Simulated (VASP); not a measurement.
**SiC in VASP: how settings move the LDA single point**

The LDA single point of SiC, CsCl type is repeated with altered inputs. Which of them can be trusted? This is a trial cell built on a prototype, not taken from a measured structure, and it needn't be the compound's ground state.

Code: VASP 6.6.1. PAW datasets, plane waves. The calculation is spin-unpolarised, and the structure need not be a phase that has been made.

### 1 The cell

The cell comes from an earlier relaxation with r2SCAN in another program.

The symmetry is Pm-3m (No. 221, cubic); conventional cell a = 2.620 Å, 8.99 Å³ an atom. Around Si lie 8 C at 2.27 Å; around C lie 8 Si at 2.27 Å.

The structure in full:

```
CELL_PARAMETERS angstrom
2.62012 0.00000 0.00000
0.00000 2.62012 0.00000
0.00000 0.00000 2.62012
ATOMIC_POSITIONS crystal
Si 0.00000 0.00000 0.00000
C 0.50000 0.50000 0.50000
```

### 2 Reference

INCAR reads:

```
ENCUT = 520.000000
SIGMA = 0.020000
EDIFF = 1.00e-07
GGA = CA
PREC = Accurate
IBRION = -1
ISIF = 2
ISMEAR = -1
NBANDS = 11
NELM = 120
NSW = 0
LASPH = .TRUE.
LCHARG = .FALSE.
LWAVE = .FALSE.
LREAL = .FALSE.
```

KPOINTS reads:

```
KPOINTS created by Atomic Simulation Environment
0
Gamma
10 10 10
0 0 0
```

POSCAR reads:

```
Si C
 1.0000000000000000
     2.6201228653549338    0.0000000000000000   -0.0000000000000000
     0.0000000000000000    2.6201228653549338    0.0000000000000000
    -0.0000000000000000    0.0000000000000000    2.6201228653549338
 Si  C
   1   1
Cartesian
  0.0000000000000000 -0.0000000000000000 -0.0000000000000000
  1.3100614326774669  1.3100614326774669  1.3100614326774669
```

A file KPOINTS_OPT adds named points for the levels; it doesn't enter the self-consistent loop.

Potentials: the recommended LDA PAW datasets, 8 valence electrons.

Run with:

```console
$ mpirun -np 1 vasp_std
```

The closing lines of the self-consistent loop in OSZICAR:

```text
DAV:  12    -0.124910532837E+02    0.11446E-05   -0.56023E-06  1412   0.169E-02    0.409E-03
DAV:  13    -0.124910530904E+02    0.19337E-06   -0.33314E-07  1328   0.333E-03    0.165E-03
DAV:  14    -0.124910530305E+02    0.59916E-07   -0.17284E-07   751   0.185E-03
   1 F= -.12491053E+02 E0= -.12489399E+02  d E =-.330766E-02
```

It took 4.2 s on 1 MPI rank of Intel Xeon 6975P-C, shared host; peak memory 0.11 GiB.

Values of the reference: energy (σ→0) -12.4894 eV, pressure -2.54 GPa, gap on the mesh -3.58 eV.

### 3 Try 1

INCAR, as its differences from that of step 2:

```diff
@@ -2,3 +2,2 @@
 SIGMA = 0.020000
-EDIFF = 1.00e-07
 GGA = CA
@@ -15 +14,2 @@
 LREAL = .FALSE.
+EDIFF = 1e-08
```

KPOINTS is that of step 2.

POSCAR is that of step 2.

Run with:

```console
$ mpirun -np 1 vasp_std
```

Standard output, without the iteration lines:

```text
POSCAR found type information on POSCAR SiC
 POSCAR found :  2 types and       2 ions
 LDA part: xc-table for (Slater(with rela. corr.)+CA(PZ))
 , standard interpolation
 POSCAR, INCAR and KPOINTS ok, starting setup
 FFT: planning ... GRIDC
 FFT: planning ... GRID_SOFT
 FFT: planning ... GRID
 WAVECAR not read
 entering main loop
```

OSZICAR:

```text
N       E                     dE             d eps       ncg     rms          rms(c)
DAV:   1     0.317675455349E+01    0.31768E+01   -0.38889E+03  1320   0.619E+02
DAV:   2    -0.125707413131E+02   -0.15747E+02   -0.14946E+02  1649   0.102E+02
DAV:   3    -0.130369170684E+02   -0.46618E+00   -0.45736E+00  1496   0.132E+01
DAV:   4    -0.130381005546E+02   -0.11835E-02   -0.11834E-02  1395   0.824E-01
DAV:   5    -0.130381032055E+02   -0.26510E-05   -0.26511E-05  1469   0.367E-02    0.546E+00
DAV:   6    -0.125029307698E+02    0.53517E+00   -0.24602E+00  1303   0.650E+00    0.243E+00
DAV:   7    -0.124966167003E+02    0.63141E-02   -0.64766E-02  1421   0.174E+00    0.124E+00
DAV:   8    -0.124912338845E+02    0.53828E-02   -0.80368E-03  1349   0.501E-01    0.142E-01
DAV:   9    -0.124910728137E+02    0.16107E-03   -0.60597E-04  1444   0.136E-01    0.539E-02
DAV:  10    -0.124911038061E+02   -0.30992E-04   -0.35763E-04  1406   0.844E-02    0.442E-02
DAV:  11    -0.124910544284E+02    0.49378E-04   -0.21175E-04  1351   0.631E-02    0.792E-03
DAV:  12    -0.124910532837E+02    0.11446E-05   -0.56023E-06  1412   0.169E-02    0.409E-03
DAV:  13    -0.124910530904E+02    0.19332E-06   -0.33342E-07  1405   0.333E-03    0.165E-03
DAV:  14    -0.124910530294E+02    0.61057E-07   -0.17618E-07  1386   0.185E-03    0.343E-04
DAV:  15    -0.124910530314E+02   -0.20821E-08   -0.79132E-09   751   0.634E-04
   1 F= -.12491053E+02 E0= -.12489399E+02  d E =-.330813E-02
```

Parts of OUTCAR:

```text
k-points           NKPTS =     56   k-points in BZ     NKDIM =     56   number of bands    NBANDS=     11

   NELECT =       8.0000    total number of electrons

   dimension x,y,z NGX =    20 NGY =   20 NGZ =   20
   dimension x,y,z NGXF=    40 NGYF=   40 NGZF=   40

  energy-cutoff  :      520.00
  volume of cell :       17.99
      direct lattice vectors                 reciprocal lattice vectors
     2.620122865  0.000000000  0.000000000     0.381661491  0.000000000  0.000000000
     0.000000000  2.620122865  0.000000000     0.000000000  0.381661491  0.000000000
     0.000000000  0.000000000  2.620122865     0.000000000  0.000000000  0.381661491

 k-points in reciprocal lattice and weights: KPOINTS created by Atomic Simulation Env
   0.00000000  0.00000000  0.00000000       0.001
   0.10000000  0.00000000  0.00000000       0.006
   0.20000000  0.00000000  0.00000000       0.006
   0.30000000  0.00000000  0.00000000       0.006
   0.40000000  0.00000000  0.00000000       0.006
   0.50000000  0.00000000  0.00000000       0.003
   0.10000000  0.10000000  0.00000000       0.012
   0.20000000  0.10000000  0.00000000       0.024
[... 48 more k-points ...]

 E-fermi :  11.4413

 k-point     1 :       0.0000    0.0000    0.0000
  band No.  band energies     occupation
      1      -6.1632      2.00000
      2      10.3719      2.00000
      3      10.3719      2.00000
      4      10.3719      2.00000
      5      13.4054      0.00000
      6      16.4620      0.00000
      7      16.4620      0.00000
      8      24.3727      0.00000
      9      24.3727      0.00000
     10      24.3727      0.00000
     11      31.7683      0.00000

 k-point     2 :       0.1000    0.0000    0.0000
  band No.  band energies     occupation
      1      -5.9676      2.00000
      2       8.6973      2.00000
      3      10.5124      2.00000
      4      10.5124      2.00000
      5      13.9534      0.00000
      6      16.6581      0.00000
      7      17.7366      0.00000
      8      23.8811      0.00000
      9      23.8811      0.00000
     10      24.2641      0.00000
     11      31.4709      0.00000

 k-point     3 :       0.2000    0.0000    0.0000
  band No.  band energies     occupation
      1      -5.3836      2.00000
      2       5.9728      2.00000
      3      10.9152      2.00000
      4      10.9152      2.00000
      5      14.5697      0.00000
      6      17.2362      0.00000
      7      19.6123      0.00000
      8      22.5927      0.00000
      9      22.5927      0.00000
     10      24.7348      0.00000
     11      31.1197      0.00000

 k-point     4 :       0.3000    0.0000    0.0000
  band No.  band energies     occupation
      1      -4.4212      2.00000
      2       3.3194      2.00000
      3      11.5091      0.06534
      4      11.5091      0.06534
      5      15.2980      0.00000
      6      18.1505      0.00000
      7      19.6734      0.00000
      8      21.0031      0.00000
      9      21.0031      0.00000
     10      27.1807      0.00000
     11      28.0912      0.00000

[... the tables of k-points 5 to 56 left out ...]

  Total       -0.2853377     -0.2853377     -0.2853377      0.0000000     -0.0000000      0.0000000
  in kB      -25.4158557    -25.4158557    -25.4158557      0.0000000     -0.0000000      0.0000000
  external PRESSURE =     -25.4158557 kB  Pullay stress =       0.0000000 kB

 POSITION                                       TOTAL-FORCE (eV/Angst)
 -----------------------------------------------------------------------------------
      0.00000      0.00000      0.00000         0.000000      0.000000      0.000000
      1.31006      1.31006      1.31006         0.000000      0.000000      0.000000
 -----------------------------------------------------------------------------------
    total drift:                                0.000000      0.000000      0.000000

  FREE ENERGIE OF THE ION-ELECTRON SYSTEM (eV)
  ---------------------------------------------------
  free  energy   TOTEN  =       -12.4910530314 eV

  energy  without entropy=      -12.4877449024  energy(sigma->0) =      -12.48939897
```

It took 3.7 s on 1 MPI rank of Intel Xeon 6975P-C, shared host; peak memory 0.12 GiB.

Changed: EDIFF = 1e-08. The run ends normally. Against the reference the energy moves by less than 0.1 meV/atom.

### 4 Try 2

INCAR, as its differences from that of step 2:

```diff
@@ -9,3 +9,2 @@
 NBANDS = 11
-NELM = 120
 NSW = 0
@@ -15 +14,3 @@
 LREAL = .FALSE.
+NELM = 91
+ICHARG = 11
```

KPOINTS is that of step 2.

POSCAR is that of step 2.

Run with:

```console
$ mpirun -np 1 vasp_std
```

Standard output, without the iteration lines:

```text
POSCAR found type information on POSCAR SiC
 POSCAR found :  2 types and       2 ions
 LDA part: xc-table for (Slater(with rela. corr.)+CA(PZ))
 , standard interpolation
 POSCAR, INCAR and KPOINTS ok, starting setup
 FFT: planning ... GRIDC
 FFT: planning ... GRID_SOFT
 FFT: planning ... GRID
 WAVECAR not read
 WARNING: CHGCAR is incomplete
 -----------------------------------------------------------------------------
|                                                                             |
|     EEEEEEE  RRRRRR   RRRRRR   OOOOOOO  RRRRRR      ###     ###     ###     |
|     E        R     R  R     R  O     O  R     R     ###     ###     ###     |
|     E        R     R  R     R  O     O  R     R     ###     ###     ###     |
|     EEEEE    RRRRRR   RRRRRR   O     O  RRRRRR       #       #       #      |
|     E        R   R    R   R    O     O  R   R                               |
|     E        R    R   R    R   O     O  R    R      ###     ###     ###     |
|     EEEEEEE  R     R  R     R  OOOOOOO  R     R     ###     ###     ###     |
|                                                                             |
|     ERROR: charge density could not be read from file CHGCAR for            |
|     ICHARG>10                                                               |
|                                                                             |
|       ---->  I REFUSE TO CONTINUE WITH THIS SICK JOB ... BYE!!! <----       |
|                                                                             |
 -----------------------------------------------------------------------------

1
```

Run time: 0.4 s. Hardware: 1 MPI rank of Intel Xeon 6975P-C, shared host.

Changed: ICHARG = 11. Nothing is computed: VASP stops while setting up. Its message: «ERROR: charge density could not be read from file CHGCAR for ICHARG>10 ---->  I REFUSE TO CONTINUE WITH THIS SICK JOB ... BYE!!! <----
»

ICHARG = 1 reads a charge density from CHGCAR, and values of 10 or more also hold the density fixed; no usable CHGCAR is here.

Remedy: leave ICHARG at its default for a self-consistent run.

### 5 Comparison

| run | changed | ending | energy change (meV/atom) | pressure (GPa) | gap on the mesh (eV; negative: overlap) | electronic steps | time | usable |
| --- | --- | --- | --- | --- | --- | --- | --- | --- |
| ref. | – | converged | 0 | -2.5 | -3.58 | 14 | 4.2 s | yes |
| 1 | EDIFF = 1e-08 | converged | 0.0 | -2.5 | -3.58 | 15 | 3.7 s | yes |
| 2 | ICHARG = 11 | refused | – | – | – | – | 0.4 s | no |

Of 2 altered inputs, 1 gave no result, 1 gave usable results.
